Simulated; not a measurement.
Level of theory: DFT PBE, scalar-relativistic, plane waves, PAW. All cells share a 420 eV cutoff and Γ-centred k meshes spaced at most about 0.3 Å⁻¹ (about 0.25 or finer for metals, 2π included). No spin polarisation.

All energies are static (0 K, no zero-point motion).

Compare these two cells of GeCl₅, each relaxed at this level.

A.

```xyz
12
Lattice="7.9365 0.0000 0.0000 -3.9682 6.8732 0.0000 0.0000 0.0000 10.6489" Properties=species:S:1:pos:R:3 pbc="T T T"
Ge    0.0000    4.5821    2.9482
Ge    3.9682    2.2911    7.7006
Cl    0.0000    0.0000    1.0015
Cl    0.0000    0.0000    9.6474
Cl   -1.7455    3.5744    2.2318
Cl    1.7455    3.5744    2.2318
Cl    0.0000    6.5977    2.2318
Cl    0.0000    4.5821    5.0857
Cl    3.9682    0.2755    8.4171
Cl    5.7138    3.2988    8.4171
Cl    2.2227    3.2988    8.4171
Cl    3.9682    2.2911    5.5631
```

B.

```xyz
12
Lattice="7.7827 0.0000 0.0000 -3.8914 6.7401 0.0000 0.0000 0.0000 8.6452" Properties=species:S:1:pos:R:3 pbc="T T T"
Ge    0.0000    4.4934    2.1613
Ge    3.8914    2.2467    6.4839
Cl    1.8917    5.5855    2.1613
Cl    0.0000    2.3091    2.1613
Cl   -1.8917    5.5855    2.1613
Cl    0.0000    4.4934    4.4753
Cl    0.0000    4.4934    8.4925
Cl    3.8914    4.4310    6.4839
Cl    5.7830    1.1545    6.4839
Cl    1.9997    1.1545    6.4839
Cl    3.8914    2.2467    4.1699
Cl    3.8914    2.2467    0.1527
```

Problem. Which would you expect to be lower, and how large is the difference?

Solution. A is lower, by 271 meV/atom. A has space group P-3m1 (No. 164), 48.4 Å³/atom and a gap of 2.87 eV on its mesh; B has space group P6_3/mmc (No. 194), 37.8 Å³/atom and no gap. Counting Cl atoms around Ge (those within 1.25 times the shortest such distance or 1.15 times the sum of covalent radii), A has Ge 4 and B has Ge 5. A holds Cl–Cl pairs (shortest 2.00 Å); in B the shortest Cl–Cl distance is 3.18 Å. Both come from invented guesses.

No dispersion correction is applied, so the spacing and binding between layers, chains or molecules are poorly described (P-3m1, P6_3/mmc), and this can change margins and order among such cells. Kohn–Sham gaps at this level usually fall short of measured ones. Cells relaxed within their symmetry can be saddle points.
